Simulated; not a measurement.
## A homologous series of junctions, from (GeH2)2 chain with nitrile ends, between Au (111) faces with adatoms

Wanted: G and thermopower along the series, and a fit against length.

Program: an electronic-structure code. Level of theory: DFT PBE, plane waves, PAW; relaxation of a junction, electrodes held but for their tips, in the first sound run; inputs show where later runs differ. Results are calculated unless marked as measured.

## 1. The structure

The cell holds 57 atoms: 47 Au, 2 N, 2 C, 2 Ge and 4 H. Its edges and angles: a = 8.825 Å, b = 8.825 Å, c = 25.619 Å, α = 90.0°, β = 90.0°, γ = 60.0°. Electrodes: Au (111) 3x3 face with an adatom; the apex atoms were set 11.545 Å apart; the free molecule is N#[C][GeH2][GeH2][C]#N. Regions: lower lead, 28 atoms (28 Au); bridge, 10 atoms (2 N, 2 C, 2 Ge and 4 H); upper lead, 19 atoms (19 Au). The structure is stacked along c, and the current runs across the ab planes.

## 2. Relaxation of the scattering region, 57 atoms, molecule oligogermane 2, nitrile ends, units 2

The bridge and the electrodes' tips relax, while 45 atoms stay at the lead's spacing, so that the ends still repeat as a lead.

The input, input.yaml:

```yaml
crystal:
  lattice:
    - [8.8246926292, 0.0, 0.0]
    - [4.4123463146, 7.6424079975, 0.0]
    - [0.0, 0.0, 25.6189801643]
  atoms:
    - { symbol: Au, position: [0.833333333, 0.833333333, 0.0] }
    - { symbol: Au, position: [0.833333333, 0.166666667, 0.0] }
    - { symbol: Au, position: [0.833333333, 0.5, 0.0] }
    - { symbol: Au, position: [0.166666667, 0.833333333, 0.0] }
    - { symbol: Au, position: [0.166666667, 0.166666667, 0.0] }
    - { symbol: Au, position: [0.166666667, 0.5, 0.0] }
    - { symbol: Au, position: [0.5, 0.833333333, 0.0] }
    - { symbol: Au, position: [0.5, 0.166666667, 0.0] }
    - { symbol: Au, position: [0.5, 0.5, 0.0] }
    - { symbol: Au, position: [0.944444444, 0.944444444, 0.093749911] }
    - { symbol: Au, position: [0.944444444, 0.277777778, 0.093749911] }
    - { symbol: Au, position: [0.944444444, 0.611111111, 0.093749911] }
    - { symbol: Au, position: [0.277777778, 0.944444444, 0.093749911] }
    - { symbol: Au, position: [0.277777778, 0.277777778, 0.093749911] }
    - { symbol: Au, position: [0.277777778, 0.611111111, 0.093749911] }
    - { symbol: Au, position: [0.611111111, 0.944444444, 0.093749911] }
    - { symbol: Au, position: [0.611111111, 0.277777778, 0.093749911] }
    - { symbol: Au, position: [0.611111111, 0.611111111, 0.093749911] }
    - { symbol: Au, position: [0.055555556, 0.055555556, 0.187499823] }
    - { symbol: Au, position: [0.055555556, 0.388888889, 0.187499823] }
    - { symbol: Au, position: [0.055555556, 0.722222222, 0.187499823] }
    - { symbol: Au, position: [0.388888889, 0.055555556, 0.187499823] }
    - { symbol: Au, position: [0.388888889, 0.388888889, 0.187499823] }
    - { symbol: Au, position: [0.388888889, 0.722222222, 0.187499823] }
    - { symbol: Au, position: [0.722222222, 0.055555556, 0.187499823] }
    - { symbol: Au, position: [0.722222222, 0.388888889, 0.187499823] }
    - { symbol: Au, position: [0.722222222, 0.722222222, 0.187499823] }
    - { symbol: Au, position: [0.5, 0.5, 0.27468724] }
    - { symbol: "N", position: [0.450860822, 0.499999808, 0.359469528] }
    - { symbol: C, position: [0.425190706, 0.499999707, 0.403759467] }
    - { symbol: Ge, position: [0.383270125, 0.49999963, 0.476252618] }
    - { symbol: Ge, position: [0.616730233, 0.499999675, 0.523747361] }
    - { symbol: C, position: [0.574809533, 0.49999983, 0.596240526] }
    - { symbol: "N", position: [0.549139332, 0.499999888, 0.640530473] }
    - { symbol: H, position: [0.208055793, 0.665727027, 0.490538316] }
    - { symbol: H, position: [0.373783377, 0.334272184, 0.490538289] }
    - { symbol: H, position: [0.791944483, 0.334272216, 0.509461704] }
    - { symbol: H, position: [0.626217281, 0.665726918, 0.509461611] }
    - { symbol: Au, position: [0.5, 0.5, 0.72531276] }
    - { symbol: Au, position: [0.277777778, 0.277777778, 0.812500177] }
    - { symbol: Au, position: [0.277777778, 0.611111111, 0.812500177] }
    - { symbol: Au, position: [0.277777778, 0.944444444, 0.812500177] }
    - { symbol: Au, position: [0.611111111, 0.277777778, 0.812500177] }
    - { symbol: Au, position: [0.611111111, 0.611111111, 0.812500177] }
    - { symbol: Au, position: [0.611111111, 0.944444444, 0.812500177] }
    - { symbol: Au, position: [0.944444444, 0.277777778, 0.812500177] }
    - { symbol: Au, position: [0.944444444, 0.611111111, 0.812500177] }
    - { symbol: Au, position: [0.944444444, 0.944444444, 0.812500177] }
    - { symbol: Au, position: [0.388888889, 0.388888889, 0.906250089] }
    - { symbol: Au, position: [0.388888889, 0.722222222, 0.906250089] }
    - { symbol: Au, position: [0.388888889, 0.055555556, 0.906250089] }
    - { symbol: Au, position: [0.722222222, 0.388888889, 0.906250089] }
    - { symbol: Au, position: [0.722222222, 0.722222222, 0.906250089] }
    - { symbol: Au, position: [0.722222222, 0.055555556, 0.906250089] }
    - { symbol: Au, position: [0.055555556, 0.388888889, 0.906250089] }
    - { symbol: Au, position: [0.055555556, 0.722222222, 0.906250089] }
    - { symbol: Au, position: [0.055555556, 0.055555556, 0.906250089] }
kpoints:
  mp_grid: { grid: [2, 2, 1] }
scf:
  occupations: { method: fermi_dirac, width: 0.1 }
hamiltonian:
  xc: pbe
relax:
  constraints:
    - { sites: [0, 1, 2, 3, 4, 5, 6, 7, 8, 9, 10, 11, 12, 13, 14, 15, 16, 17, 18, 19, 20, 21, 22, 23, 24, 25, 26, 39, 40, 41, 42, 43, 44, 45, 46, 47, 48, 49, 50, 51, 52, 53, 54, 55, 56] }
  f_tol: 0.05
  max_steps: 35
```

Run with:

```bash
$ dft run input.yaml --threads 16 --pin off --max-ram 61440MiB --backend cuda --events-out ev --progress --plain --runs-dir out --max-vram 78GiB
```

Numbers of over 12 decimals in the logs are rounded to 6 here.

Output:

```text
Warning: the atoms were moved onto the symmetric positions of the space group found under crystal.symmetry.tolerance 1.0e-5 (fractional; no operation is sought that the atoms, as they stand in a round, miss by more than twice it, and no atom is moved by as much as it), and the run uses the moved positions. Before a round's move an operation carried an atom to 6.76e-6 Å from where it should land, the largest such dist [...]
[...]
SCF 1 converged in 11 iterations: F = -627929.943715 eV  dr2 = 9.37e-6
[...]
SCF 2 converged in 5 iterations: F = -627930.071511 eV  dr2 = 1.74e-5
[...]
SCF 3 converged in 6 iterations: F = -627930.126893 eV  dr2 = 2.66e-6
[...]
SCF 4 converged in 6 iterations: F = -627930.140372 eV  dr2 = 1.22e-6
[...]
SCF 5 converged in 6 iterations: F = -627930.149319 eV  dr2 = 3.69e-7
[...]
SCF 6 converged in 7 iterations: F = -627930.152367 eV  dr2 = 4.30e-8
[...]
SCF 7 converged in 5 iterations: F = -627930.152751 eV  dr2 = 2.90e-7
[...]
SCF 8 converged in 3 iterations: F = -627930.152751 eV  dr2 = 2.40e-8
[...]
SCF converged after 3 iterations
[...]
--- Relaxed structure (8 steps of the walk, 8 accepted, 0 SCFs on fresh bases) ---
  F+E_penalty+E_count = -627930.15275058 eV   max|allowed force component| = 1.578e-2 eV/Å
  atoms:
    - { symbol: Au, position: [0.833333, 0.833333, -2.398179113193387e-17] }
    - { symbol: Au, position: [0.833333, 0.166667, -2.398179113193387e-17] }
    - { symbol: Au, position: [0.833333, 0.500000, -2.398179113193387e-17] }
    - { symbol: Au, position: [0.166666667, 0.833333, -2.398179113193387e-17] }
    - { symbol: Au, position: [0.166667, 0.166667, -2.398179113193387e-17] }
    - { symbol: Au, position: [0.166667, 0.500000, -2.398179113193387e-17] }
    - { symbol: Au, position: [0.500000, 0.833333, -2.398179113193387e-17] }
    - { symbol: Au, position: [0.5, 0.166667, -2.398179113193387e-17] }
    - { symbol: Au, position: [0.5, 0.500000, -2.398179113193387e-17] }
    - { symbol: Au, position: [0.944444, 0.944444, 0.093750] }
    - { symbol: Au, position: [0.944444, 0.277777778, 0.093750] }
    - { symbol: Au, position: [0.944444, 0.611111111, 0.093750] }
    - { symbol: Au, position: [0.277778, 0.944444, 0.093750] }
    - { symbol: Au, position: [0.277778, 0.277777778, 0.093750] }
    - { symbol: Au, position: [0.277778, 0.611111111, 0.093750] }
    - { symbol: Au, position: [0.611111, 0.944444, 0.093750] }
    - { symbol: Au, position: [0.611111111, 0.277777778, 0.093750] }
    - { symbol: Au, position: [0.611111, 0.611111111, 0.093750] }
    - { symbol: Au, position: [0.055556, 0.055556, 0.187500] }
    - { symbol: Au, position: [0.055556, 0.388889, 0.187500] }
    - { symbol: Au, position: [0.055556, 0.722222222, 0.187500] }
    - { symbol: Au, position: [0.388889, 0.055556, 0.187500] }
    - { symbol: Au, position: [0.388889, 0.388889, 0.187500] }
    - { symbol: Au, position: [0.388888889, 0.722222222, 0.187500] }
    - { symbol: Au, position: [0.722222, 0.055556, 0.187500] }
    - { symbol: Au, position: [0.722222, 0.388889, 0.187500] }
    - { symbol: Au, position: [0.722222, 0.722222222, 0.187500] }
    - { symbol: Au, position: [0.499993, 0.499901, 0.273304] }
    - { symbol: N, position: [0.489468, 0.500112, 0.355211] }
    - { symbol: C, position: [0.453448, 0.500109, 0.399125] }
    - { symbol: Ge, position: [0.388502, 0.500135, 0.471325] }
    - { symbol: Ge, position: [0.611498, 0.499865, 0.528675] }
    - { symbol: C, position: [0.546552, 0.499891, 0.600875] }
    - { symbol: N, position: [0.510532, 0.499888, 0.644789] }
    - { symbol: H, position: [0.210576, 0.666815, 0.478199] }
    - { symbol: H, position: [0.376491, 0.333865, 0.478167] }
    - { symbol: H, position: [0.789424, 0.333185, 0.521801] }
    - { symbol: H, position: [0.623509, 0.666135, 0.521833] }
    - { symbol: Au, position: [0.500007, 0.500099, 0.726696] }
    - { symbol: Au, position: [0.277778, 0.277777778, 0.812500] }
    - { symbol: Au, position: [0.277778, 0.611111111, 0.812500] }
    - { symbol: Au, position: [0.277778, 0.944444, 0.812500] }
    - { symbol: Au, position: [0.611111111, 0.277777778, 0.812500] }
    - { symbol: Au, position: [0.611111, 0.611111111, 0.812500] }
    - { symbol: Au, position: [0.611111, 0.944444, 0.812500] }
    - { symbol: Au, position: [0.944444, 0.277777778, 0.812500] }
    - { symbol: Au, position: [0.944444, 0.611111111, 0.812500] }
    - { symbol: Au, position: [0.944444, 0.944444, 0.812500] }
    - { symbol: Au, position: [0.388889, 0.388889, 0.906250] }
    - { symbol: Au, position: [0.388888889, 0.722222222, 0.906250] }
    - { symbol: Au, position: [0.388889, 0.055556, 0.906250] }
    - { symbol: Au, position: [0.722222, 0.388889, 0.906250] }
    - { symbol: Au, position: [0.722222, 0.722222222, 0.906250] }
    - { symbol: Au, position: [0.722222, 0.055556, 0.906250] }
    - { symbol: Au, position: [0.055556, 0.388889, 0.906250] }
    - { symbol: Au, position: [0.055556, 0.722222222, 0.906250] }
    - { symbol: Au, position: [0.055556, 0.055556, 0.906250] }
```

The job ended after 9.8 s (1 × NVIDIA GB200 with 16 threads of Arm Neoverse V2, shared host; peak memory 1.7 GiB).

This run has no spin polarisation although its electron count is odd.

Relaxation path:

```
step  energy less that of the first step (eV)  largest force component (eV/Å)
   1                                   0.0000                          1.3782
   2                                  -0.1278                          0.3968
   3                                  -0.1832                          0.1824
   4                                  -0.1967                          0.1475
   5                                  -0.2056                          0.0838
   6                                  -0.2087                          0.1231
   7                                  -0.2090                          0.0160
   8                                  -0.2090                          0.0158
```

The atoms that moved most (Å):

```
atom      dx      dy      dz  length
 N34  -0.341  -0.001   0.109   0.358
 N29   0.341   0.001  -0.109   0.358
 H38  -0.022   0.003   0.317   0.318
 H36   0.022  -0.003  -0.317   0.318
 H35   0.027   0.008  -0.316   0.317
 H37  -0.027  -0.008   0.316   0.317
 C33  -0.250  -0.001   0.119   0.277
 C30   0.250   0.001  -0.119   0.277
```

Numbers from this step:

- energy at zero smearing: -627929.6560 eV

The largest force component on a free atom ends at 0.016 eV/Å, under the limit of 0.05. The apex atoms end 11.62 Å apart, and their nearest bridge atoms lie at 2.10 Å (Au–N) and 2.10 Å (Au–N).

[end of part 1 of 6]

[Logs are printed without paths, hosts, clocks, repeated set-up lines and the standing remarks that a program may print on its own settings, such as how far it seeks lower states.]

[Hosts, paths, dates, database ids (printed as entryN), source tags and the programs' standing remarks are cut or masked in the printed files.]
